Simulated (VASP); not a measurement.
# VASP 6.6.1, LDA single-point calculation, PbSe$_{2}$ (distorted 1T (CdI2) bulk)

INCAR

```
EDIFF = 1E-7
IBRION = -1
LCHARG = .FALSE.
LASPH = .TRUE.
LREAL = .FALSE.
NELM = 120
NBANDS = 20
ENCUT = 520
GGA = CA
ISMEAR = -1
PREC = Accurate
LWAVE = .FALSE.
SIGMA = 0.02
ISIF = 2
NSW = 0
```

KPOINTS

```
KPOINTS created by Atomic Simulation Environment
0
Gamma
6 6 4
0 0 0
```

POSCAR

```
Pb Se
 1.0000000000000000
     4.4264999999999999   -0.0534000000000000    0.0138000000000000
    -2.2595000000000001    3.6408999999999998    0.0017000000000000
     0.0164000000000000    0.0117000000000000    4.9211000000000000
 Pb  Se
   1   2
Cartesian
  0.1214124700000000  0.0461344500000000  4.8910034500000004
 -0.0772369200000001  2.3118035699999999  1.6278113100000000
  2.1548167800000004  1.1991665300000001  3.3544997899999998
```

VASP ran with the recommended LDA PAW datasets (26 valence electrons in the cell).

Command

```
mpirun -np 1 vasp_std
```

OSZICAR

```
N       E                     dE             d eps       ncg     rms          rms(c)
DAV:   1     0.214295353810E+03    0.21430E+03   -0.11861E+04  3040   0.129E+03
DAV:   2     0.753803860732E+01   -0.20676E+03   -0.19870E+03  3152   0.324E+02
DAV:   3    -0.122564842972E+02   -0.19795E+02   -0.19300E+02  4024   0.105E+02
DAV:   4    -0.129531029893E+02   -0.69662E+00   -0.69328E+00  3484   0.195E+01
DAV:   5    -0.129743877487E+02   -0.21285E-01   -0.21281E-01  4072   0.387E+00    0.413E+00
DAV:   6    -0.128580915786E+02    0.11630E+00   -0.27934E-01  4388   0.534E+00    0.258E+00
DAV:   7    -0.128506370104E+02    0.74546E-02   -0.55692E-02  3676   0.147E+00    0.886E-01
DAV:   8    -0.128493731253E+02    0.12639E-02   -0.61571E-03  3980   0.807E-01    0.101E-01
DAV:   9    -0.128493506129E+02    0.22512E-04   -0.57431E-04  3540   0.206E-01    0.430E-02
DAV:  10    -0.128493553606E+02   -0.47478E-05   -0.56691E-05  3484   0.514E-02    0.128E-02
DAV:  11    -0.128493557417E+02   -0.38109E-06   -0.60813E-06  3464   0.191E-02    0.475E-03
DAV:  12    -0.128493556791E+02    0.62676E-07   -0.87511E-07  3992   0.630E-03
   1 F= -.12849356E+02 E0= -.12847654E+02  d E =-.340243E-02
```

From OUTCAR

```
k-points           NKPTS =     76   k-points in BZ     NKDIM =     76   number of bands    NBANDS=     20

   NELECT =      26.0000    total number of electrons

   dimension x,y,z NGX =    36 NGY =   32 NGZ =   40
   dimension x,y,z NGXF=    72 NGYF=   64 NGZF=   80

  energy-cutoff  :      520.00
  volume of cell :       78.72
      direct lattice vectors                 reciprocal lattice vectors
     4.426500000 -0.053400000  0.013800000     0.227619634  0.141258597 -0.001094407
    -2.259500000  3.640900000  0.001700000     0.003340485  0.276730743 -0.000669065
     0.016400000  0.011700000  4.921100000    -0.000639457 -0.000491722  0.203209900

 k-points in reciprocal lattice and weights: KPOINTS created by Atomic Simulation Env
   0.00000000  0.00000000  0.00000000       0.007
   0.16666667  0.00000000  0.00000000       0.014
   0.33333333  0.00000000  0.00000000       0.014
   0.50000000  0.00000000 -0.00000000       0.007
  -0.00000000  0.16666667  0.00000000       0.014
   0.16666667  0.16666667 -0.00000000       0.014
   0.33333333  0.16666667 -0.00000000       0.014
   0.50000000  0.16666667 -0.00000000       0.014
   ...

 E-fermi :   4.5829

 k-point     1 :       0.0000    0.0000    0.0000
  band No.  band energies     occupation
      1     -11.9686      2.00000
      2     -11.9567      2.00000
      3     -11.9211      2.00000
      4     -11.8938      2.00000
      5     -11.8894      2.00000
      6      -9.6220      2.00000
      7      -6.8895      2.00000
      8      -2.7668      2.00000
      9       2.1422      2.00000
     10       2.5669      2.00000
     11       3.2249      2.00000
     12       3.3004      2.00000
     13       3.5972      2.00000
     14       3.7560      2.00000
     15       7.4222      0.00000
     16       8.5104      0.00000
     17       9.2855      0.00000
     18      12.0987      0.00000
     19      12.7088      0.00000
     20      12.9961      0.00000

 k-point     2 :       0.1667    0.0000    0.0000
  band No.  band energies     occupation
      1     -11.9943      2.00000
      2     -11.9474      2.00000
      3     -11.9158      2.00000
      4     -11.8956      2.00000
      5     -11.8863      2.00000
      6      -9.4157      2.00000
      7      -6.9256      2.00000
      8      -2.8235      2.00000
      9       1.1036      2.00000
     10       1.8273      2.00000
     11       2.1711      2.00000
     12       3.9963      2.00000
     13       4.3792      1.99992
     14       5.2482      0.00000
     15       7.3941      0.00000
     16       7.8138      0.00000
     17       8.9815      0.00000
     18      10.7896      0.00000
     19      11.8834      0.00000
     20      12.7456      0.00000

 k-point     3 :       0.3333    0.0000    0.0000
  band No.  band energies     occupation
      1     -12.0461      2.00000
      2     -11.9373      2.00000
      3     -11.9109      2.00000
      4     -11.8923      2.00000
      5     -11.8727      2.00000
      6      -8.8481      2.00000
      7      -7.1712      2.00000
      8      -3.1560      2.00000
      9       0.7591      2.00000
     10       1.1164      2.00000
     11       1.5421      2.00000
     12       3.6262      2.00000
     13       4.5925      0.76359
     14       5.5421      0.00000
     15       7.5104      0.00000
     16       8.5684      0.00000
     17       9.0766      0.00000
     18       9.4516      0.00000
     19      12.1868      0.00000
     20      13.3822      0.00000

 k-point     4 :       0.5000    0.0000   -0.0000
  band No.  band energies     occupation
      1     -12.0719      2.00000
      2     -11.9351      2.00000
      3     -11.9130      2.00000
      4     -11.8864      2.00000
      5     -11.8629      2.00000
      6      -8.3159      2.00000
      7      -7.5626      2.00000
      8      -3.3966      2.00000
      9       0.7993      2.00000
     10       1.2779      2.00000
     11       1.6989      2.00000
     12       2.0987      2.00000
     13       4.7777      0.00012
     14       5.6932      0.00000
     15       7.5745      0.00000
     16       8.4149      0.00000
     17       8.5523      0.00000
     18      10.6061      0.00000
     19      13.3303      0.00000
     20      14.2013      0.00000

 k-point     5 :      -0.0000    0.1667    0.0000
  band No.  band energies     occupation
      1     -11.9965      2.00000
      2     -11.9448      2.00000
      3     -11.9143      2.00000
      4     -11.8936      2.00000
      5     -11.8896      2.00000
      6      -9.4136      2.00000
      7      -6.8855      2.00000
      8      -2.8401      2.00000
      9       1.1433      2.00000
     10       1.6138      2.00000
     11       2.1777      2.00000
     12       4.0910      2.00000
     13       4.3407      1.99999
     14       5.2880      0.00000
     15       7.4189      0.00000
     16       8.1522      0.00000
     17       8.4505      0.00000
     18      11.0539      0.00000
     19      11.4228      0.00000
     20      12.4165      0.00000

 k-point     6 :       0.1667    0.1667   -0.0000
  band No.  band energies     occupation
      1     -12.0377      2.00000
      2     -11.9363      2.00000
      3     -11.9047      2.00000
      4     -11.8984      2.00000
      5     -11.8771      2.00000
      6      -9.0137      2.00000
      7      -6.9906      2.00000
      8      -3.1214      2.00000
      9       0.6901      2.00000
     10       0.8104      2.00000
     11       2.4226      2.00000
     12       3.5198      2.00000
     13       4.5008      1.96760
     14       5.2658      0.00000
     15       7.9614      0.00000
     16       8.2632      0.00000
     17       8.9496      0.00000
     18      10.1796      0.00000
     19      10.4795      0.00000
     20      13.7661      0.00000

 k-point     7 :       0.3333    0.1667   -0.0000
  band No.  band energies     occupation
      1     -12.0620      2.00000
      2     -11.9456      2.00000
      3     -11.9053      2.00000
      4     -11.8904      2.00000
      5     -11.8676      2.00000
      6      -8.3688      2.00000
      7      -7.4184      2.00000
      8      -3.5861      2.00000
      9       0.8657      2.00000
     10       1.2558      2.00000
     11       1.8943      2.00000
     12       2.8431      2.00000
     13       3.7525      2.00000
     14       4.5931      0.75143
     15       8.6051      0.00000
     16       9.0807      0.00000
     17       9.5894      0.00000
     18       9.9703      0.00000
     19      11.4535      0.00000
     20      14.5653      0.00000

 k-point     8 :       0.5000    0.1667   -0.0000
  band No.  band energies     occupation
      1     -12.0439      2.00000
      2     -11.9605      2.00000
      3     -11.9045      2.00000
      4     -11.8895      2.00000
      5     -11.8734      2.00000
      6      -8.3850      2.00000
      7      -7.4744      2.00000
      8      -3.5533      2.00000
      9       1.0940      2.00000
     10       1.3061      2.00000
     11       1.7668      2.00000
     12       2.8441      2.00000
     13       3.7306      2.00000
     14       4.5177      1.92603
     15       8.5550      0.00000
     16       9.2210      0.00000
     17       9.8019      0.00000
     18      10.1994      0.00000
     19      11.9789      0.00000
     20      13.6835      0.00000

 k-point     9 :      -0.3333    0.1667    0.0000
  band No.  band energies     occupation
      1     -11.9983      2.00000
      2     -11.9729      2.00000
      3     -11.9086      2.00000
      4     -11.8968      2.00000
      5     -11.8787      2.00000
      6      -9.0430      2.00000
      7      -7.1085      2.00000
      8      -3.0708      2.00000
      9       0.8719      2.00000
     10       1.0104      2.00000
     11       2.6722      2.00000
     12       3.1573      2.00000
     13       4.4424      1.99822
     14       5.2191      0.00000
     15       7.8715      0.00000
     16       8.1777      0.00000
     17       9.6044      0.00000
     18      10.5019      0.00000
     19      10.7113      0.00000
     20      14.4212      0.00000

 k-point    10 :      -0.1667    0.1667   -0.0000
  band No.  band energies     occupation
      1     -11.9811      2.00000
      2     -11.9612      2.00000
      3     -11.9160      2.00000
      4     -11.8952      2.00000
      5     -11.8856      2.00000
      6      -9.4260      2.00000
      7      -6.9460      2.00000
      8      -2.8275      2.00000
      9       1.2451      2.00000
     10       1.9003      2.00000
     11       2.1201      2.00000
     12       3.9953      2.00000
     13       4.3710      1.99995
     14       5.0876      0.00000
     15       7.1855      0.00000
     16       8.0584      0.00000
     17       9.0273      0.00000
     18      10.8365      0.00000
     19      12.0353      0.00000
     20      12.9931      0.00000

 ...

  Total       -1.8161123     -0.6509941     -1.1269946      0.3398350      0.5008483     -0.4790229
  in kB      -36.9651560    -13.2503366    -22.9388513      6.9170018     10.1942678     -9.7500331
  external PRESSURE =     -24.3847813 kB  Pullay stress =       0.0000000 kB

 POSITION                                       TOTAL-FORCE (eV/Angst)
 -----------------------------------------------------------------------------------
      0.12141      0.04613      4.89100        -0.335977     -0.287814      0.233293
     -0.07724      2.31180      1.62781         0.002007      0.499290      0.177274
      2.15482      1.19917      3.35450         0.333970     -0.211476     -0.410567
 -----------------------------------------------------------------------------------
    total drift:                               -0.000041      0.000127     -0.000013

  FREE ENERGIE OF THE ION-ELECTRON SYSTEM (eV)
  ---------------------------------------------------
  free  energy   TOTEN  =       -12.8493556791 eV

  energy  without entropy=      -12.8459532474  energy(sigma->0) =      -12.84765446
```

```yaml
gap_between_bands_v_and_c_on_the_k_mesh: "-2.12 eV (bands overlap: a metal)"
least_direct_gap_on_the_k_mesh: 0.16 eV
pressure: -2.4 GPa
largest_force: 0.57 eV/Å
```

Band v is the last that the valence electrons fill when counted band by band, and c is the next.

The run took about 87 s on one core of a shared host (Intel Xeon Platinum 8488C) and held 0.24 GiB at most.
